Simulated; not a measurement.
Molecular dynamics on a 1×1×1 supercell (4 atoms) of BeCAs2 (ordering on zincblende), relaxed with r2SCAN. Forces come from PBE in a plane-wave code: Langevin thermostat and barostat (NPT), 2200 K, steps of 1.5 fs. Classical nuclei, no spin polarisation; a few dozen steps show the first response, not equilibrium. The structure comes from a prototype and may be hypothetical.

```yaml
crystal:
  lattice:
    - [1.7225393387, 0.9945085509, 5.7035420367]
    - [-1.7225393387, 0.9945085509, 5.7035420367]
    - [0.0, -1.9890171018, 5.7035420367]
  atoms:
    - { symbol: Be, position: [1.0038460895, 0.0038460895, 0.0038460895] }
    - { symbol: C, position: [0.4941354564, 0.4941354564, 0.4941354564] }
    - { symbol: As, position: [0.3786867564, 0.3786867564, 0.3786867564] }
    - { symbol: As, position: [0.8733316976, 0.8733316976, 0.8733316976] }
kpoints:
  mp_grid: { grid: [4, 4, 4] }
hamiltonian:
  xc: pbe
scf:
  occupations: { method: fermi_dirac, width: 0.19 }
md:
  ensemble: npt_langevin
  temperature: 2200
  timestep: 1.5
  n_steps: 30
  initial_velocities: maxwell_boltzmann
  seed: 4109
```

Command: `dft run input.yaml --threads 4 --pin off --max-ram 3686MiB --backend cpu --events-out ev --progress --plain --runs-dir out`. It took 46 s on 4 threads of Arm Neoverse V1, on a shared host, load about 0.9 per core; peak host memory 0.44 GiB.

```
step  t (fs)  T (K)  free energy F from step 0 (meV/atom)  kinetic energy (meV/atom)  pressure (GPa)  volume (Å³/atom)  largest force (eV/Å)
   0       0   1650                                   0.0                      213.3            4.21             14.66                  0.46
   1     1.5   1638                                   0.1                      211.8            4.18             14.65                  0.46
   2       3   1519                                   2.6                      196.3            4.07             14.65                  0.53
   3     4.5   1767                                   8.1                      228.4            4.36             14.65                  0.66
   4       6   1717                                  15.1                      222.0            4.47             14.65                  0.83
   5     7.5   1624                                  21.8                      209.9            4.52             14.64                  0.98
   6       9   1586                                  28.4                      205.0            4.58             14.63                  1.13
   7    10.5   1369                                  34.9                      177.0            4.50             14.62                  1.24
   8      12   1436                                  41.2                      185.6            4.74             14.60                  1.35
   9    13.5   1541                                  48.4                      199.3            5.10             14.56                  1.49
  10      15   1579                                  56.8                      204.1            5.40             14.53                  1.66
  11    16.5   1417                                  64.0                      183.1            5.45             14.50                  1.80
  12      18   1343                                  67.9                      173.7            5.49             14.48                  1.88
  13    19.5   1481                                  69.6                      191.4            5.67             14.46                  1.90
  14      21   1382                                  70.2                      178.7            5.60             14.44                  1.88
  15    22.5   1432                                  69.9                      185.0            5.68             14.42                  1.81
  16      24   1626                                  68.7                      210.2            5.90             14.39                  1.70
  17    25.5   1652                                  67.5                      213.6            5.89             14.36                  1.58
  18      27   1611                                  66.8                      208.2            5.75             14.34                  1.44
  19    28.5   1448                                  67.2                      187.2            5.52             14.33                  1.28
  20      30   1378                                  68.7                      178.2            5.40             14.31                  1.11
  21    31.5   1312                                  71.4                      169.5            5.32             14.29                  0.95
  22      33   1124                                  75.3                      145.3            5.07             14.29                  1.05
  23    34.5    890                                  78.8                      115.1            4.73             14.29                  1.15
  24      36   1018                                  83.2                      131.5            4.73             14.29                  1.26
  25    37.5    929                                  88.7                      120.1            4.50             14.31                  1.39
  26      39   1396                                  94.6                      180.4            4.86             14.32                  1.49
  27    40.5   1309                                 101.3                      169.1            4.83             14.32                  1.54
  28      42   1309                                 107.4                      169.2            4.97             14.33                  1.55
  29    43.5   1194                                 111.9                      154.3            4.98             14.34                  1.49
  30      45    978                                 115.1                      126.4            4.87             14.35                  1.51
```

The temperature starts at 1650 K, is lowest at step 23 (890 K, 34.5 fs) and ends at 978 K. The thermostat hasn't had time to restore it. The atoms start on their lattice sites with kinetic energy alone, so much of it first passes into potential energy. The first value is 3/4 of the setting, since velocities are drawn without the motion of the centre of mass and T is counted over all atoms.

Positions (Å) and forces (eV/Å) at step 30:
```
cell (Å): 1.710 0.987 5.663; -1.710 0.987 5.663; 0.000 -1.975 5.663
Be   1.641   0.669   5.422    -0.232   0.529   1.262
C   -0.136   0.254   8.313    -0.516   0.065   0.402
As  -0.090  -0.237   6.447     0.163  -0.046  -1.502
As  -0.220   0.341  14.695     0.586  -0.548  -0.162
```
